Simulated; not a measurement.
**Structure optimisation: nickel, diamond**

All numbers below come from DFT, PBEsol, plane waves (420 eV) with PAW, scalar-relativistic. (PAW data from PBE, frozen cores regenerated.)

k-point mesh 11×11×11, Fermi-Dirac smearing 0.05 eV, starting moments 0.80 ×2 μB. Cell and atoms relax.

Starting structure:

```yaml
crystal:
  lattice:
    - [0.0, 2.4534603088, 2.4534603088]
    - [2.4534603088, 0.0, 2.4534603088]
    - [2.4534603088, 2.4534603088, 0.0]
  atoms:
    - { symbol: Ni, position: [0.125, 0.125, 0.125], spin: 0.8 }
    - { symbol: Ni, position: [0.875, 0.875, 0.875], spin: 0.8 }
hamiltonian:
  xc: pbesol
  pseudopotentials:
    kind: paw
    paw:
      Ni: "pseudopotentials/Ni.paw"
basis:
  ecutwfc: 420
  fft_grid_basis: typed
kpoints:
  mp_grid: { grid: [11, 11, 11], shift: [0, 0, 0] }
magnetization:
  spin_polarized: true
scf:
  occupations: { method: fermi_dirac, width: 0.05 }
relax:
  max_steps: 60
  f_tol: 0.01
  cell: {}
output:
  write_density: true
  write_potential: true
  elf: true
  volumetric_format: npy
```

What cell does the relaxation end in?

Fd-3m (spin ignored) with a = 5.007 Å; 15.69 Å³ per atom against 14.77 at the start (6.2 %).

How much energy does the relaxation gain?

20.6 meV per atom.

Which magnetic state does it end in?

ferromagnetic, net 0.81 μB per atom; moments 0.84 ×2 μB.

Timing: the PBEsol relaxation behind this (2 atoms in its input) needed 11 s on 2 threads (processor not recorded). The program was a development build.
